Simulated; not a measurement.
Computed with DFT PBE, scalar-relativistic, plane waves, PAW. Cutoff 420 eV, Γ-centred meshes of about 0.25 Å⁻¹ or finer for metals and 0.3 Å⁻¹ for insulators (2π included), Gaussian smearing. No spin polarisation.

All energies are static (0 K, no zero-point motion).

Compare these two cells of CuW4, each relaxed at this level.

A.

```
Cu W
1.0
    -1.61578    1.61578    7.37205
     1.61578   -1.61578    7.37205
     1.61578    1.61578   -7.37205
Cu W
1 4
Direct
  0.00000 0.00000 0.00000
  0.19381 0.19381 0.00000
  0.59561 0.59561 0.00000
  0.40439 0.40439 0.00000
  0.80619 0.80619 0.00000
```

B.

```
Cu W
1.0
     1.59748   -2.21406    0.00000
     1.59748    2.21406    0.00000
     0.00000    0.00000   21.84667
Cu W
2 8
Direct
  0.25000 0.75000 0.04342
  0.75000 0.25000 0.95658
  0.25000 0.75000 0.44800
  0.75000 0.25000 0.55200
  0.25000 0.75000 0.65553
  0.75000 0.25000 0.75924
  0.75000 0.25000 0.34447
  0.75000 0.25000 0.13830
  0.25000 0.75000 0.24076
  0.25000 0.75000 0.86170
```

Task: Which form is favoured at zero pressure, and by what margin per atom?

Result: B is lower, by 160 meV/atom. A has space group I4/mmm (No. 139), 15.4 Å³/atom and no gap on its mesh; B has Cu and W ordered on bcc sites, space group Cmme (No. 67), 15.5 Å³/atom and no gap. Counting all near atoms (those within 1.25 times the shortest distance at each site; a plus sign parts nearer from farther groups; a slash parts the counts of unlike sites), A has Cu 10+4, W 14/9+5 and B has Cu 12, W 8+6. Even the lower one lies +0.10 eV/atom against the reference forms of the elements (uncorrected), so neither is stable at this level. Both come from trial cells of a structure search.

These runs have no spin–orbit coupling, which can matter for W. With atoms moved at random, B came back. A had no clear such test and can be a saddle point.

Timing: of two of the runs behind this (PBE cell relaxation; inputs of 5 to 10 atoms), the shorter took 3.2 min of wall time and the longer 6.7 min, on one thread of Arm Neoverse V2. Launch command: `dft run input.yaml --threads 1 --pin off --max-ram 2560MiB --backend cpu --events-out ev --progress --plain --runs-dir out`. The hosts were shared, and the program was a development build.
